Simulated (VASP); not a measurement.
**VASP 6.6.1 run: Na3Sb**

INCAR

```
LASPH = .TRUE.
NELM = 99
ENCUT = 520
GGA = CA
LREAL = .FALSE.
IBRION = -1
ISMEAR = 0
LCHARG = .FALSE.
PREC = Accurate
EDIFF = 1E-7
NSW = 0
SIGMA = 0.01
ISIF = 2
NBANDS = 21
LWAVE = .FALSE.
```

KPOINTS

```
KPOINTS created by Atomic Simulation Environment
0
Gamma
6 6 6
0 0 0
```

POSCAR

```
Na Sb
 1.0000000000000000
     3.7308469999999998   -0.0000000000000000    3.7308469999999998
     0.0000000000000000    3.7308469999999998    3.7308469999999998
     3.7308469999999998    3.7308469999999998   -0.0000000000000000
 Na  Sb
   3   1
Cartesian
  1.8654235000000003  1.8654235000000003  1.8654235000000003
  5.5962704999999993  5.5962704999999993  5.5962704999999993
  3.7308470000000007  3.7308470000000007  3.7308470000000007
 -0.0000000000000000  0.0000000000000000 -0.0000000000000000
```

The recommended LDA PAW datasets give the neutral cell 26 valence electrons.

Command

```
mpirun -np 1 vasp_std
```

Problem. How does this run end, and what does it give?

Solution. VASP stopped before the first electronic step.

Standard output (part)

```
|     EEEEEEE  RRRRRR   RRRRRR   OOOOOOO  RRRRRR      ###     ###     ###     |
|     E        R     R  R     R  O     O  R     R     ###     ###     ###     |
|     E        R     R  R     R  O     O  R     R     ###     ###     ###     |
|     EEEEE    RRRRRR   RRRRRR   O     O  RRRRRR       #       #       #      |
|     E        R    R   R    R   O     O  R    R      ###     ###     ###     |
|     EEEEEEE  R     R  R     R  OOOOOOO  R     R     ###     ###     ###     |
|     ERROR: the triple product of the basis vectors is negative exchange     |
|     two basis vectors                                                       |
|       ---->  I REFUSE TO CONTINUE WITH THIS SICK JOB ... BYE!!! <----       |
```

The fault: left-handed cell vectors.

The VASP run behind this (4 atoms in its input) lasted 0.9 s of wall time on one MPI rank of Intel Xeon Platinum 8488C. The host was shared with other jobs.
